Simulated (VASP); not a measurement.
# CsI in VASP: relaxing the cell with several functionals, part 2 of 2

The system is rocksalt CsI, a generated structure that needn't be the ground state.

VASP 6.6.1, plane waves, PAW. Earlier steps stand in the parts before.

### Step 4. Relaxing with LDA

Contents of INCAR:

```
ENCUT = 600.000000
SIGMA = 0.020000
EDIFF = 1.00e-07
EDIFFG = -5.00e-03
GGA = CA
PREC = Accurate
IBRION = 2
ISIF = 3
ISMEAR = -1
NBANDS = 15
NELM = 120
NSW = 40
LASPH = .TRUE.
LCHARG = .FALSE.
LWAVE = .FALSE.
LREAL = .FALSE.
```

Contents of KPOINTS:

```
KPOINTS created by Atomic Simulation Environment
0
Gamma
6 6 6
0 0 0
```

Contents of POSCAR:

```
Cs I
 1.0000000000000000
    -0.0000000000000000    3.9209930516631659    3.9209930516631659
     3.9209930516631659   -0.0000000000000000    3.9209930516631659
     3.9209930516631659    3.9209930516631659    0.0000000000000000
 Cs  I
   1   1
Cartesian
  0.0000000000000000 -0.0000000000000000  0.0000000000000000
  3.9209930516631659  3.9209930516631659  3.9209930516631659
```

Potentials: the recommended LDA PAW datasets, 16 valence electrons in the neutral cell.

Started as:

```console
mpirun -np 1 vasp_std
```

The first run moved the cell so far that it was started again from its end, on a fresh basis. The second run's POSCAR:

```
Cs I
 1.0000000000000000
     0.0000000000000000    3.7345345559846006    3.7345345559846006
     3.7345345559846006   -0.0000000000000000    3.7345345559846006
     3.7345345559846006    3.7345345559846006    0.0000000000000000
 Cs  I
   1   1
Cartesian
  0.0000000000000000  0.0000000000000000  0.0000000000000000
  3.7345345559846006  3.7345345559846006  3.7345345559846006
```

The files below are the second run's.

Standard output, without the iteration lines:

```text
POSCAR found type information on POSCAR CsI
 POSCAR found :  2 types and       2 ions
 LDA part: xc-table for (Slater(with rela. corr.)+CA(PZ))
 , standard interpolation
 POSCAR, INCAR and KPOINTS ok, starting setup
 FFT: planning ... GRIDC
 FFT: planning ... GRID_SOFT
 FFT: planning ... GRID
 WAVECAR not read
 WARNING: random wavefunctions but no delay for mixing, default for NELMDL
 entering main loop
 curvature:   0.00 expect dE= 0.000E+00 dE for cont linesearch  0.000E+00
 search vector abs. value=  0.132E-05
 reached required accuracy - stopping structural energy minimisation
```

OSZICAR:

```text
N       E                     dE             d eps       ncg     rms          rms(c)
DAV:   1     0.925022908729E+02    0.92502E+02   -0.66025E+03   480   0.979E+02
DAV:   2     0.234044242001E+01   -0.90162E+02   -0.80710E+02   728   0.145E+02
DAV:   3    -0.611661444940E+01   -0.84571E+01   -0.84054E+01   606   0.482E+01
DAV:   4    -0.625222828243E+01   -0.13561E+00   -0.13559E+00   630   0.735E+00
DAV:   5    -0.625386762573E+01   -0.16393E-02   -0.16393E-02   627   0.860E-01    0.163E+00
DAV:   6    -0.613425241750E+01    0.11962E+00   -0.11870E-01   599   0.150E+00    0.118E+00
DAV:   7    -0.611293312504E+01    0.21319E-01   -0.78756E-02   578   0.121E+00    0.539E-01
DAV:   8    -0.611451413174E+01   -0.15810E-02   -0.64385E-03   508   0.401E-01    0.978E-02
DAV:   9    -0.611469240710E+01   -0.17828E-03   -0.38711E-04   627   0.115E-01    0.658E-02
DAV:  10    -0.611473180186E+01   -0.39395E-04   -0.88543E-05   522   0.390E-02    0.190E-02
DAV:  11    -0.611473013418E+01    0.16677E-05   -0.38708E-05   592   0.293E-02    0.437E-03
DAV:  12    -0.611472969122E+01    0.44296E-06   -0.35434E-06   557   0.103E-02    0.116E-03
DAV:  13    -0.611472975412E+01   -0.62906E-07   -0.23262E-07   570   0.257E-03
   1 F= -.61147298E+01 E0= -.61147298E+01  d E =-.611473E+01
```

From OUTCAR:

```text
k-points           NKPTS =     16   k-points in BZ     NKDIM =     16   number of bands    NBANDS=     15

   NELECT =      16.0000    total number of electrons

   dimension x,y,z NGX =    42 NGY =   42 NGZ =   42
   dimension x,y,z NGXF=    84 NGYF=   84 NGZF=   84

  energy-cutoff  :      600.00
  volume of cell :      104.17
      direct lattice vectors                 reciprocal lattice vectors
     0.000000000  3.734534556  3.734534556    -0.133885493  0.133885493  0.133885493
     3.734534556  0.000000000  3.734534556     0.133885493 -0.133885493  0.133885493
     3.734534556  3.734534556  0.000000000     0.133885493  0.133885493 -0.133885493

 k-points in reciprocal lattice and weights: KPOINTS created by Atomic Simulation Env
   0.00000000  0.00000000  0.00000000       0.005
   0.16666667  0.00000000  0.00000000       0.037
   0.33333333  0.00000000  0.00000000       0.037
   0.50000000  0.00000000  0.00000000       0.019
   0.16666667  0.16666667  0.00000000       0.028
   0.33333333  0.16666667  0.00000000       0.111
   0.50000000  0.16666667  0.00000000       0.111
  -0.33333333  0.16666667  0.00000000       0.111
[... 8 more k-points ...]

 E-fermi :   0.1974

 k-point     1 :       0.0000    0.0000    0.0000
  band No.  band energies     occupation
      1     -19.9560      2.00000
      2     -10.6541      2.00000
      3      -6.7742      2.00000
      4      -6.7742      2.00000
      5      -6.7742      2.00000
      6      -0.2739      2.00000
      7      -0.2739      2.00000
      8      -0.2739      2.00000
      9       3.5489      0.00000
     10       5.1572      0.00000
     11       5.1572      0.00000
     12       5.1572      0.00000
     13       5.8591      0.00000
     14       5.8591      0.00000
     15       8.2950      0.00000

 k-point     2 :       0.1667    0.0000    0.0000
  band No.  band energies     occupation
      1     -19.9518      2.00000
      2     -10.6741      2.00000
      3      -6.7747      2.00000
      4      -6.7747      2.00000
      5      -6.7531      2.00000
      6      -0.6037      2.00000
      7      -0.4089      2.00000
      8      -0.4089      2.00000
      9       4.1767      0.00000
     10       5.1315      0.00000
     11       5.4537      0.00000
     12       5.4537      0.00000
     13       6.3218      0.00000
     14       6.3218      0.00000
     15       9.1473      0.00000

 k-point     3 :       0.3333    0.0000    0.0000
  band No.  band energies     occupation
      1     -19.9435      2.00000
      2     -10.7136      2.00000
      3      -6.7756      2.00000
      4      -6.7756      2.00000
      5      -6.7112      2.00000
      6      -1.1122      2.00000
      7      -0.6508      2.00000
      8      -0.6508      2.00000
      9       5.1004      0.00000
     10       5.7038      0.00000
     11       6.2852      0.00000
     12       6.2852      0.00000
     13       7.4711      0.00000
     14       7.4711      0.00000
     15       9.3453      0.00000

 k-point     4 :       0.5000    0.0000    0.0000
  band No.  band energies     occupation
      1     -19.9393      2.00000
      2     -10.7331      2.00000
      3      -6.7759      2.00000
      4      -6.7759      2.00000
      5      -6.6903      2.00000
      6      -1.3233      2.00000
      7      -0.7607      2.00000
      8      -0.7607      2.00000
      9       5.5345      0.00000
     10       6.1184      0.00000
     11       7.1760      0.00000
     12       7.1760      0.00000
     13       8.0585      0.00000
     14       8.0585      0.00000
     15       9.0396      0.00000

[... the tables of k-points 5 to 16 left out ...]

  Total       -0.0042633     -0.0042633     -0.0042633      0.0000000      0.0000000     -0.0000000
  in kB       -0.0655721     -0.0655721     -0.0655721      0.0000000      0.0000000     -0.0000000
  external PRESSURE =      -0.0655721 kB  Pullay stress =       0.0000000 kB

 POSITION                                       TOTAL-FORCE (eV/Angst)
 -----------------------------------------------------------------------------------
      0.00000      0.00000      0.00000        -0.000000     -0.000000     -0.000000
      3.73453      3.73453      3.73453         0.000000      0.000000      0.000000
 -----------------------------------------------------------------------------------
    total drift:                               -0.000000     -0.000000     -0.000000

  FREE ENERGIE OF THE ION-ELECTRON SYSTEM (eV)
  ---------------------------------------------------
  free  energy   TOTEN  =        -6.1147297541 eV

  energy  without entropy=       -6.1147297541  energy(sigma->0) =       -6.11472975
```

CONTCAR

```
Cs I
   1.00000000000000
     0.0000000000000000    3.7345345559846006    3.7345345559846006
     3.7345345559846006    0.0000000000000000    3.7345345559846006
     3.7345345559846006    3.7345345559846006    0.0000000000000000
  Cs              I
     1     1
Direct
     0.0000000000000000    0.0000000000000000    0.0000000000000000
     0.5000000000000000    0.5000000000000000    0.5000000000000000

  0.00000000E+00  0.00000000E+00  0.00000000E+00
  0.00000000E+00  0.00000000E+00  0.00000000E+00
```

Wall time 29 s (1 MPI rank of Intel Xeon Platinum 8488C, shared host); peak memory 0.22 GiB.

```
                       before   after    change
                a (Å)   7.842   7.469   -4.76 %
     volume (Å³/atom)  60.282  52.085  -13.60 %
shortest distance (Å)   3.921   3.735   -4.76 %
          space group   Fm-3m   Fm-3m      same
```

### Step 5. What came out

The summary covers parts 1 to 2.

```
 level  a (Å)  volume (Å³/atom)  space group
   PBE  7.863            60.757        Fm-3m
PBEsol  7.646            55.877        Fm-3m
   LDA  7.469            52.085        Fm-3m
```

The PBE run changed the volume by +1.0 % from its own start of 60.15 Å³/atom. The volume spreads over 16.7 %, from LDA to PBE. LDA's volume lies 14.3 % below PBE's.
